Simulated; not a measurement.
**Field gradients at the nuclei in ZrP2O7**

The cell is a structure deposited in the COD whose atoms were relaxed with PBE, the cell held.

Space group Pa-3 (No. 205); a = 8.2450 Å.

| site | Wyckoff | site symmetry | x | y | z |
| --- | --- | --- | --- | --- | --- |
| Zr | 4a | .-3. | 0.0000 | 0.0000 | 0.0000 |
| P | 8c | .3. | 0.3895 | 0.3895 | 0.3895 |
| O13 | 24d | 1 | 0.2183 | 0.4009 | 0.4505 |
| O37 | 4b | .-3. | 0.5000 | 0.5000 | 0.5000 |

One atom of each set is listed.

The numbers come from a DFT calculation (r2SCAN, plane waves and PAW, scalar-relativistic, 500 eV cutoff, Γ-centred 3×3×3 k-points, Fermi–Dirac smearing 0.02 eV).

C_Q = eQV_zz/h, which is 24.18 MHz for Q = 1 b and V_zz = 10²¹ V/m²; η = (V_xx − V_yy)/V_zz.

91Zr: I = 5/2, Q = -176.0 mb; 17O: I = 5/2, Q = -25.58 mb. Quadrupole moments are those of Pyykkö's year-2017 table.

Question: Give the quadrupolar parameters of the distinct sites.

Answer: 

```json
{"site": "Zr", "atoms": "4", "first shell": "6 O at 2.02 Å", "V_xx, V_yy, V_zz (10²¹ V/m²)": "3.81, 3.81, -7.62", "η": "0.00", "C_Q (MHz)": "32.4"}
{"site": "P", "atoms": "8", "first shell": "4 O at 1.50–1.58 Å", "V_xx, V_yy, V_zz (10²¹ V/m²)": "-2.88, -2.88, 5.77", "η": "0.00", "C_Q (MHz)": "–"}
{"site": "O13", "atoms": "24", "first shell": "1 P at 1.50 Å, 1 Zr at 2.02 Å, angle 159°", "V_xx, V_yy, V_zz (10²¹ V/m²)": "-4.00, -4.77, 8.77", "η": "0.09", "C_Q (MHz)": "-5.43"}
{"site": "O37", "atoms": "4", "first shell": "2 P at 1.58 Å, angle 180°", "V_xx, V_yy, V_zz (10²¹ V/m²)": "-8.06, -8.06, 16.11", "η": "0.00", "C_Q (MHz)": "-9.97"}
```

An axis of threefold or higher order runs through Zr, P and O37, so V_zz lies along it and η is zero. At O13 V_zz points along the shorter of its two bonds, to P (within 5°).

P has no stable isotope with a ground-state quadrupole moment in the table, so no C_Q is given.

At this cell the r2SCAN pressure is 8 GPa, so with r2SCAN the cell would grow if it were relaxed. The largest force is 0.6 eV/Å, so the atoms aren't at the calculated equilibrium and relaxing them would move these values. Without spin–orbit coupling (the program notes it for Zr) the gradients can shift by some per cent, and by up to a factor of two, as the program warns. The database positions were far from equilibrium, so the relaxed structure may not be the compound's real one.

Run time: the run behind this (40 atoms in its input) needed 1.8 min on one thread of Arm Neoverse V1. Launch command: `dft run input.yaml --threads 1 --pin off --max-ram 3072MiB --backend cpu --events-out ev --progress --plain --runs-dir out`. The host was shared with other jobs. The program was a development build.
